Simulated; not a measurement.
## Slab of bcc Nb (100), 5 layers

The slab is cut from the bcc crystal, the stable phase, as relaxed on PAW files (17.13 Å³/atom), with 16 Å of vacuum and a dipole correction:

```
CELL_PARAMETERS angstrom
3.24781 0.00000 0.00000
0.00000 3.24781 0.00000
0.00000 0.00000 22.49560
ATOMIC_POSITIONS crystal
Nb 0.00000 0.00000 0.35562
Nb 0.50000 0.50000 0.42781
Nb 0.00000 0.00000 0.50000
Nb 0.50000 0.50000 0.57219
Nb 0.00000 0.00000 0.64438
```

Level of theory: DFT with LDA, scalar-relativistic, in the program; a Γ-centred 11×11×1 k mesh, Fermi–Dirac smearing of 0.05 eV, no spin polarisation. LAPW: all electrons, basis error target 1 meV/atom; PAW: frozen-core files, cutoff 420 eV.

The bulk energy comes from a cell in the slab's orientation on a 11×11×11 mesh. The surface energy is (E(slab) − N·E(bulk))/2A at zero smearing, the mean of both faces; thin slabs carry quantum-size effects.

The PAW files were made under PBE.

Question: As cut, the LAPW slab lies 3.931 eV above 5 atoms of bulk. What surface energy is that?

Answer: Over two faces of 10.55 Å² it is 186.4 meV/Å², and times 16.02 J/m² per eV/Å² that gives γ = 2.986 J/m².

```csv
method,γ as cut (J/m²),γ relaxed (J/m²),Φ as cut (eV),Φ relaxed (eV)
LAPW,2.986,2.706,?,?
```

Question: What belongs in the row "LAPW", column "Φ as cut (eV)"?

Answer: 3.98.

Question: What belongs in the row "LAPW", column "Φ relaxed (eV)"?

Answer: 3.89.

Question: How do the spacings between the planes relax?

Answer: From the bottom face up: d12 -14.2 % of 1.624 Å, d23 +2.0 % of 1.624 Å, d34 +2.0 % of 1.624 Å, d45 -14.2 % of 1.624 Å.

Question: What changes if relativity is switched off, at the same positions?

Answer: LAPW then gives: no gap, work function 3.86 eV.

Question: A 3d core hole is made on one atom of each kind in every 1×1 cell (PAW hole dataset, neutral cell, valence without spin). What does it cost by layer?

Answer: layer 1 201.75 eV, layer 2 201.33 eV, layer 3 201.65 eV. Shifts between layers mean more than the absolute values, and a whole layer of holes screens otherwise than one hole.

Timing: 8 timed runs behind this (inputs of 2 to 5 atoms) took 0.51 to 74 s of wall time each (median 23 s), on 2 threads of Intel Xeon 6975P-C (Granite Rapids). Launch command: `dft run input.yaml --threads 2 --pin off --max-ram 4096MiB --backend cpu --events-out ev --progress --plain --runs-dir out`. The hosts were shared, and the program was a development build.
